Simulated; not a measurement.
BAs (honeycomb monolayer): a relaxation of cell and atoms (PBEsol). It starts from the PBE minimum.

The input:
```yaml
crystal:
  lattice:
    - [3.3833596033, 0.0, 0.0]
    - [-1.6916798017, 2.9300753666, 0.0]
    - [0.0, 0.0, 24.6]
  atoms:
    - { symbol: B, position: [0.3333333333, 0.6666666667, 0.3333229873] }
    - { symbol: As, position: [0.6666666667, 0.3333333333, 0.3333436793] }
  periodic: [true, true, false]
kpoints:
  mp_grid: { grid: [12, 12, 1] }
hamiltonian:
  xc: pbesol
scf:
  occupations: { method: fermi_dirac, width: 0.02 }
relax:
  f_tol: 0.005
  cell: {}
```

Wall time 3.7 s on 1 × NVIDIA H100 80GB HBM3 with 2 threads of AMD EPYC 7R13 Processor (Zen 3) (shared host), load about 1.3 per core; peak host memory 1.3 GiB.

Q: What will the output look like, and what does it show?

A: What the program printed (shortened):
```
Functional definition: PBEsol
  exchange = pbesol_x
  correlation = pbesol_c
Crystal: 2 atoms, lattice volume = 243.872 Å³
Basis set: ecut = 420 eV, 4787 PW (Γ)
Bands: 13, of which v1, the nominal top of the filled ones, is band 9 counted from 1 (8 counted from 0)
Symmetry: 6 space group operations
Space group: P3m1 (ITA 156)
k-points: 19 of 144 (time reversal used)
SCF 1 converged in 7 iterations: F = -4964.818864 eV  dr2 = 1.39e-8
relax step 1: F+E_penalty+E_count = -4964.81886434 eV  max|allowed force component| = 7.468e-4 eV/Å  Δτ_max = 0.0000 Å  P = -1.016 N/m  Ω = 243.872 Å³
SCF 2 converged in 5 iterations: F = -4964.822173 eV  dr2 = 4.62e-8
relax step 2: F+E_penalty+E_count = -4964.82217261 eV  max|allowed force component| = 5.202e-4 eV/Å  Δτ_max = 0.0001 Å  P = -0.455 N/m  Ω = 242.167 Å³
SCF 3 converged in 6 iterations: F = -4964.823041 eV  dr2 = 4.90e-9
relax step 3: F+E_penalty+E_count = -4964.82304128 eV  max|allowed force component| = 1.459e-4 eV/Å  Δτ_max = 0.0001 Å  P = +0.013 N/m  Ω = 240.794 Å³
SCF 4 converged in 6 iterations: F = -4964.822836 eV  dr2 = 1.73e-12
relax step 4: F+E_penalty+E_count = -4964.82283553 eV  max|allowed force component| = 1.537e-4 eV/Å  Δτ_max = 0.0000 Å  P = +0.010 N/m  Ω = 240.794 Å³  (SCF on a basis re-selected at this cell)
SCF converged after 6 iterations
Free energy (F): -4964.822836 eV
Fermi energy:    -4.588614 eV
--- 2D stress c σ (N/m, compression-positive) ---
        0.010102       0.000000       0.000000
        0.000000       0.010102       0.000000
        0.000000       0.000000       0.000000
  P = ½ c Tr σ = 0.0101 N/m
--- Relaxed structure (3 steps of the walk, 3 accepted, 1 SCFs on fresh bases) ---
  F+E_penalty+E_count = -4964.82283553 eV   max|allowed force component| = 1.537e-4 eV/Å
  cell:  # Å, volume = 240.7945 Å³
    - [3.361943, 0.000000, 0.000000]
    - [-1.680972, 2.911528, 0.000000]
    - [0.000000, 0.000000, 24.600000]
  atoms:
    - { symbol: B, position: [0.333333, 0.666667, 0.333331] }
    - { symbol: As, position: [0.666667, 0.333333, 0.333336] }
```
Iteration counts and the last digits belong to this one run.

In 3 steps the area changed by -1.3 %; between the first SCF and the last, each on a basis chosen for its cell, the energy fell by 2.0 meV an atom. Final cell: in-plane lattice: a = 3.362 Å, b = 3.362 Å, γ = 120.0°; thickness between the outer nuclei 0.00 Å. Around B lie 3 As at 1.94 Å; around As lie 3 B at 1.94 Å.

All values are calculated for a non-magnetic cell, which may be hypothetical.
